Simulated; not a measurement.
Input, command and steps of a relaxation.

```yaml
crystal:
  lattice:
    - [3.8265883244, 0.0, 0.0]
    - [0.0, 3.8265883244, 0.0]
    - [0.0, 0.0, 5.8386146002]
  atoms:
    - { symbol: Ta, position: [0.0, 0.0, 0.0] }
    - { symbol: Ta, position: [0.5, 0.5, 0.0] }
    - { symbol: Ta, position: [0.0, 0.5, 0.27] }
    - { symbol: Ta, position: [0.5, 0.0, 0.73] }
    - { symbol: Be, position: [0.0, 0.5, 0.7] }
    - { symbol: Be, position: [0.5, 0.0, 0.3] }
basis:
  ecutwfc: 420
kpoints:
  mp_grid: { grid: [4, 4, 4] }
hamiltonian:
  xc: pbe
scf:
  occupations: { method: gaussian, width: 0.1 }
  lower_state_search: "off"
output:
  forces: true
  stress: true
  eigenvalues: true
relax:
  adjacent_minimum: "off"
  f_tol: 0.04
  max_steps: 70
  cell: { stress_tol: 0.4 }
```

```bash
dft run input.yaml --threads 1 --pin off --max-ram 2560MiB --backend cpu --events-out ev --progress --plain --runs-dir out
```

The calculation used DFT PBE, scalar-relativistic, plane waves, PAW.

Of 9 frames 9 are shown, positions in Å and forces in eV/Å; the SCF threshold varies from step to step. Steps run on the plane waves of an earlier cell, with a Pulay correction in the pressure. The basis is chosen afresh for the last frame, the zero of the energies, and at times for earlier ones too; energy and pressure step there, also at an unchanged geometry. Here that happened at step 9 (-2 meV/atom, 0.1 GPa); the frames before carry an error of that size.

```xyz
6
Lattice="3.8266 0.0000 0.0000 0.0000 3.8266 0.0000 0.0000 0.0000 5.8386" Properties=species:S:1:pos:R:3:forces:R:3 pbc="T T T" step=1 free_energy_over_end_meV_per_atom=1245.77 pressure_GPa=51.62
Ta    0.0000    0.0000    0.0000    0.0000    0.0000    0.0000
Ta    1.9133    1.9133    0.0000    0.0000    0.0000    0.0000
Ta    0.0000    1.9133    1.5764    0.0000    0.0000    8.5431
Ta    1.9133    0.0000    4.2622    0.0000    0.0000   -8.5431
Be    0.0000    1.9133    4.0870    0.0000    0.0000    0.4656
Be    1.9133    0.0000    1.7516    0.0000    0.0000   -0.4656
6
Lattice="3.9565 0.0000 0.0000 0.0000 3.9565 0.0000 0.0000 0.0000 6.0711" Properties=species:S:1:pos:R:3:forces:R:3 pbc="T T T" step=2 free_energy_over_end_meV_per_atom=542.19 pressure_GPa=12.98
Ta    0.0000    0.0000    0.0000    0.0000    0.0000    0.0000
Ta    1.9782    1.9782    0.0000    0.0000    0.0000    0.0000
Ta    0.0000    1.9782    1.8420    0.0000    0.0000    3.3771
Ta    1.9782    0.0000    4.2291    0.0000    0.0000   -3.3771
Be    0.0000    1.9782    4.2853    0.0000    0.0000    0.9513
Be    1.9782    0.0000    1.7858    0.0000    0.0000   -0.9513
6
Lattice="3.9026 0.0000 0.0000 0.0000 3.9026 0.0000 0.0000 0.0000 6.3585" Properties=species:S:1:pos:R:3:forces:R:3 pbc="T T T" step=3 free_energy_over_end_meV_per_atom=262.83 pressure_GPa=-0.14
Ta    0.0000    0.0000    0.0000    0.0000    0.0000    0.0000
Ta    1.9513    1.9513    0.0000    0.0000    0.0000    0.0000
Ta    0.0000    1.9513    2.1121    0.0000    0.0000    1.7324
Ta    1.9513    0.0000    4.2464    0.0000    0.0000   -1.7324
Be    0.0000    1.9513    4.5509    0.0000    0.0000    0.7733
Be    1.9513    0.0000    1.8076    0.0000    0.0000   -0.7733
6
Lattice="3.7760 0.0000 0.0000 0.0000 3.7760 0.0000 0.0000 0.0000 6.6387" Properties=species:S:1:pos:R:3:forces:R:3 pbc="T T T" step=4 free_energy_over_end_meV_per_atom=81.95 pressure_GPa=-3.17
Ta    0.0000    0.0000    0.0000    0.0000    0.0000    0.0000
Ta    1.8880    1.8880    0.0000    0.0000    0.0000    0.0000
Ta    0.0000    1.8880    2.4056    0.0000    0.0000    0.1380
Ta    1.8880    0.0000    4.2331    0.0000    0.0000   -0.1380
Be    0.0000    1.8880    4.8347    0.0000    0.0000    0.3414
Be    1.8880    0.0000    1.8040    0.0000    0.0000   -0.3414
6
Lattice="3.6362 0.0000 0.0000 0.0000 3.6362 0.0000 0.0000 0.0000 6.9232" Properties=species:S:1:pos:R:3:forces:R:3 pbc="T T T" step=5 free_energy_over_end_meV_per_atom=19.80 pressure_GPa=1.82
Ta    0.0000    0.0000    0.0000    0.0000    0.0000    0.0000
Ta    1.8181    1.8181    0.0000    0.0000    0.0000    0.0000
Ta    0.0000    1.8181    2.6421    0.0000    0.0000   -1.0526
Ta    1.8181    0.0000    4.2811    0.0000    0.0000    1.0526
Be    0.0000    1.8181    5.0953    0.0000    0.0000   -0.1722
Be    1.8181    0.0000    1.8279    0.0000    0.0000    0.1722
6
Lattice="3.6189 0.0000 0.0000 0.0000 3.6189 0.0000 0.0000 0.0000 7.0578" Properties=species:S:1:pos:R:3:forces:R:3 pbc="T T T" step=6 free_energy_over_end_meV_per_atom=4.94 pressure_GPa=-0.14
Ta    0.0000    0.0000    0.0000    0.0000    0.0000    0.0000
Ta    1.8094    1.8094    0.0000    0.0000    0.0000    0.0000
Ta    0.0000    1.8094    2.6502    0.0000    0.0000   -0.4133
Ta    1.8094    0.0000    4.4075    0.0000    0.0000    0.4133
Be    0.0000    1.8094    5.1369    0.0000    0.0000    0.2731
Be    1.8094    0.0000    1.9209    0.0000    0.0000   -0.2731
6
Lattice="3.6267 0.0000 0.0000 0.0000 3.6267 0.0000 0.0000 0.0000 7.0071" Properties=species:S:1:pos:R:3:forces:R:3 pbc="T T T" step=7 free_energy_over_end_meV_per_atom=2.77 pressure_GPa=0.31
Ta    0.0000    0.0000    0.0000    0.0000    0.0000    0.0000
Ta    1.8133    1.8133    0.0000    0.0000    0.0000    0.0000
Ta    0.0000    1.8133    2.6041    0.0000    0.0000   -0.0130
Ta    1.8133    0.0000    4.4030    0.0000    0.0000    0.0130
Be    0.0000    1.8133    5.1050    0.0000    0.0000    0.1306
Be    1.8133    0.0000    1.9021    0.0000    0.0000   -0.1306
6
Lattice="3.6224 0.0000 0.0000 0.0000 3.6224 0.0000 0.0000 0.0000 7.0380" Properties=species:S:1:pos:R:3:forces:R:3 pbc="T T T" step=8 free_energy_over_end_meV_per_atom=2.36 pressure_GPa=0.01
Ta    0.0000    0.0000    0.0000    0.0000    0.0000    0.0000
Ta    1.8112    1.8112    0.0000    0.0000    0.0000    0.0000
Ta    0.0000    1.8112    2.6199    0.0000    0.0000    0.0055
Ta    1.8112    0.0000    4.4181    0.0000    0.0000   -0.0055
Be    0.0000    1.8112    5.1438    0.0000    0.0000   -0.0343
Be    1.8112    0.0000    1.8942    0.0000    0.0000    0.0343
6
Lattice="3.6224 0.0000 0.0000 0.0000 3.6224 0.0000 0.0000 0.0000 7.0380" Properties=species:S:1:pos:R:3:forces:R:3 pbc="T T T" step=9 free_energy_over_end_meV_per_atom=0.00 pressure_GPa=0.09
Ta    0.0000    0.0000    0.0000    0.0000    0.0000    0.0000
Ta    1.8112    1.8112    0.0000    0.0000    0.0000    0.0000
Ta    0.0000    1.8112    2.6199    0.0000    0.0000    0.0051
Ta    1.8112    0.0000    4.4181    0.0000    0.0000   -0.0051
Be    0.0000    1.8112    5.1438    0.0000    0.0000   -0.0356
Be    1.8112    0.0000    1.8942    0.0000    0.0000    0.0356
```

The start puts this composition into another compound's structure type, which needn't suit it. At the end the space group is P4/nmm (tolerance 0.05 Å).

It took 36 s on 1 thread of Arm Neoverse V1, on a shared host, peak memory 0.35 GiB.

The k mesh is coarse. Spin–orbit coupling is left out, which can shift energies with elements as heavy as these.